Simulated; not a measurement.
# ThSb2 (UAs2 type): zero-pressure volume and bulk modulus with r²SCAN + D3(BJ)-ATM

The task here is to estimate one member of a computed series from the others.

Program: an electronic-structure code. Level of theory: DFT r²SCAN + D3(BJ)-ATM, scalar-relativistic, plane waves, PAW. These are calculated values, not measurements.

2 further runs of the same task are left out: 1 that didn't finish, 1 set aside as unsound or not needed.

## The starting structure

It takes space group P4/nmm (No. 129, tetragonal). The conventional cell has a = 4.389 Å, b = 4.389 Å, c = 9.021 Å, α = 90.00°, β = 90.00°, γ = 90.00°. Th (site symmetry 4mm) has 9 Sb at 3.20 to 3.33 Å as nearest neighbours. Sb (site symmetry 4mm) is surrounded by 5 Th at 3.20 to 3.24 Å. Sb (site symmetry -4m2) has 4 Sb at 3.10 Å and 4 Th at 3.33 Å as nearest neighbours.

As a file:

```cif
data_structure
_symmetry_space_group_name_H-M 'P 1'
_symmetry_Int_Tables_number 1
_cell_length_a 4.3894
_cell_length_b 4.3894
_cell_length_c 9.0206
_cell_angle_alpha 90.000
_cell_angle_beta 90.000
_cell_angle_gamma 90.000
_cell_volume 173.80
loop_
_atom_site_label
_atom_site_type_symbol
_atom_site_fract_x
_atom_site_fract_y
_atom_site_fract_z
_atom_site_occupancy
Th1 Th 0.50000 0.00000 0.27748 1
Th2 Th 0.00000 0.50000 0.72252 1
Sb1 Sb 0.50000 0.00000 0.63663 1
Sb2 Sb 0.00000 0.50000 0.36337 1
Sb3 Sb 0.00000 0.00000 0.00000 1
Sb4 Sb 0.50000 0.50000 0.00000 1
```

An earlier run on this cell at PBE gave 2.26 GPa at 28.966 Å³/atom (6×6×4 mesh), no gap.

The first run:

Contents of input.yaml:

```yaml
crystal:
  lattice:
    - [4.3893744029, 0.0, 0.0]
    - [0.0, 4.3893744029, 0.0]
    - [0.0, 0.0, 9.0206124074]
  atoms:
    - { symbol: Th, position: [0.5, 0.0, 0.2774785315] }
    - { symbol: Th, position: [0.0, 0.5, 0.7225214685] }
    - { symbol: Sb, position: [0.5, 0.0, 0.6366286468] }
    - { symbol: Sb, position: [0.0, 0.5, 0.3633713532] }
    - { symbol: Sb, position: [0.0, 0.0, 0.0] }
    - { symbol: Sb, position: [0.5, 0.5, 0.0] }
basis:
  ecutwfc: 500
  ecutrho_ratio: 4
kpoints:
  mp_grid: { grid: [6, 6, 4] }
hamiltonian:
  xc: r2scan
  dispersion: d3bjatm
scf:
  occupations: { method: gaussian, width: 0.05 }
output:
  forces: true
  stress: true
  eigenvalues: true
relax:
  f_tol: 0.02
  max_steps: 40
  cell: { stress_tol: 0.2, fix: [volume] }
```

Launch:

```
> dft run input.yaml --threads 8 --pin off --max-ram 12288MiB --backend cpu --events-out ev --progress --plain --runs-dir out
```

Among the steps run: At the given cell; Stepping to 29.245 Å³/atom; Stepping to 29.476 Å³/atom; Volume × 0.98 of the new zero; Volume × 1.02 of the new zero; Volume × 0.96 of the new zero; Volume × 1.04 of the new zero.

One table of the session follows, with a row left open; its other results are not shown here.

It belongs to the step «Energy and pressure against volume». 

| volume (Å³/atom) | energy (meV/atom) | pressure (GPa) |
| --- | --- | --- |
| 28.297 | 12.51 | 3.51 |
| 28.886 | ? | ? |
| 29.476 | 0.00 | 0.02 |
| 30.065 | 2.71 | -1.47 |
| 30.655 | 10.63 | -2.81 |

Estimate the missing values for volume (Å³/atom) = 28.886.

Worked estimate for «energy (meV/atom)». A straight line through the neighbours (28.297, 12.51) and (29.476, 0.00) gives 12.51 + (0.00 − 12.51) × (28.886 − 28.297) / (29.476 − 28.297) = 6.26; a parabola fitted to 3 rows on both sides gives 3.27.

As computed: energy (meV/atom): 3.05; pressure (GPa): 1.68. In «energy (meV/atom)» the line misses by +3.21 and the parabola by +0.22.

Run times: 8 of the runs behind this (inputs of 6 atoms) took 8.9 to 24 s of wall time each (median 19 s), on 8 threads of Arm Neoverse V2. Of these: PBE fixed-volume relaxation, 24 s. The hosts were shared with other jobs. The program was a development build.
